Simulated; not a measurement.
The numbers come from plane-wave PAW DFT: r2SCAN, no spin polarisation, 500 eV, 4×4×4 (shifted by 0.5, 0, 0.5 steps) k points, fermi-dirac occupations (width 0.0223 eV). Nothing was relaxed.

Computed maps in the lattice plane spanned by a (left to right, 6.07 Å, 18 points from zero) and b (bottom to top, 6.12 Å, 19 points from zero), 101° apart, at height 0.006 along c. The fields are smooth PAW ones with compensation charges, not the true ones near nuclei.

Valence density. Digits on a logarithmic scale: 0 up to 0.03 e/Å³, each further digit a factor of 1.6, 9 from 1.3 e/Å³ up:
```
456431124688887764
776532124577766566
887642113455554467
888753212344433467
888864223454433468
638864345777544578
778754468999754578
888644589999854578
776434699999854467
544323699999743345
222123589998632222
111113467876421111
011122345554332110
222222223344444321
344332112356665433
555432112468887655
556532113688888766
345532124687288775
135531124787788774
```

ELF. Ten even steps from '0' (0.00) to '9' (0.90):
```
234310017998789961
898630016899877545
999752003678753369
998874001222211379
537995101222101488
006995123444311687
218982135434422798
889951343002422799
988611440001421699
764102441003421377
210002453234310123
000001345543200000
000000133321122000
001000011114676310
122110000269998631
344310001699998753
234420003897469984
113420005881039993
712310016983069982
```

Problem. The cell is Li₂SiPbS₄. Which atoms lie within 0.2 Å of this plane, and where (fractions of a and b)?

Solution. Pb at (0.52, 0.52), Si at (0.00, 1.00), S at (0.66, 0.05), S at (0.04, 0.68). The whole cell:
```
CELL_PARAMETERS angstrom
-3.34935 3.27670 3.85600
3.33566 -3.33892 3.89655
3.35410 3.34368 -3.90799
ATOMIC_POSITIONS crystal
Li 0.75456 0.24712 0.51099
Li 0.24994 0.75412 0.50588
Pb 0.51998 0.52016 0.00608
Si 0.00096 0.99732 0.00246
S 0.32506 0.33200 0.37121
S 0.66219 0.04731 0.01804
S 0.94666 0.96245 0.59975
S 0.04163 0.67629 0.01479
```

Origin: a strained cell with displaced atoms, so it need not be a known compound. Caveats: atoms or cell far from equilibrium.

The run behind this (8 atoms in its input) needed 45 s of wall time on 2 threads (processor not recorded). The program was a development build.
